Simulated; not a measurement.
A trial cell of GeAs2, before relaxation:

```cif
data_structure
_symmetry_space_group_name_H-M 'P6_3/mmc'
_symmetry_Int_Tables_number 194
_cell_length_a 5.1010
_cell_length_b 5.1010
_cell_length_c 6.3746
_cell_angle_alpha 90.000
_cell_angle_beta 90.000
_cell_angle_gamma 120.000
_cell_volume 143.65
loop_
_atom_site_label
_atom_site_type_symbol
_atom_site_symmetry_multiplicity
_atom_site_Wyckoff_symbol
_atom_site_fract_x
_atom_site_fract_y
_atom_site_fract_z
_atom_site_occupancy
Ge1 Ge 2 c 0.33333 0.66667 0.25000 1
As1 As 2 d 0.33333 0.66667 0.75000 1
As2 As 2 a 0.00000 0.00000 0.00000 1
```

Method: DFT PBE, scalar-relativistic, plane waves, PAW. Cutoff 420 eV, Gaussian smearing, Γ-centred meshes. Cell and atoms relax first on a coarse mesh and then on a finer one. In between, the cell is made exact in the group found at 0.06 Å. In metals the finer mesh still leaves noise of several meV/atom or more. The steps can't lower the symmetry of their start. No spin polarisation.

A guess keeps its type if space group and coordination stay and the shape of the cell changes little (axis ratios within about 15 %, angles within 6°); the volume may change.

Problem. Does it keep its structure type, or change into something else?

Solution. It keeps its type. The symmetry stays P6_3/mmc (No. 194). The end has the Ni2In type. The volume per atom shrinks by 19.5 %, from 23.9 to 19.3 Å³. The shortest distance goes from 2.95 Å (Ge–As) to 2.79 Å (Ge–As). The ratio c/a of the conventional cell changes by a factor of 0.95. Counting neighbours within 15 % of an atom's shortest distance, the start has As 11/14, Ge 11 and the end As 11/14, Ge 11.

The last run used a 12×12×8 mesh (in the run's order of axes) for its 6-atom cell and Gaussian smearing of 0.10 eV. Symmetry constrained the relaxation, so the result can be a saddle point.

In counts of neighbours, a slash parts the counts of unlike sites.

Wall times with 6 atoms in the input, where recorded: PBE single point, 8.5 s; PBE cell relaxation (2 runs), 52 s to 2.5 min each. They ran on one thread of Arm Neoverse V2. Launch command: `dft run input.yaml --threads 1 --pin off --max-ram 2048MiB --backend cpu --events-out ev --progress --plain --runs-dir out`. The times give a sense of scale, and aren't a controlled comparison. The hosts were shared, and the program was a development build.
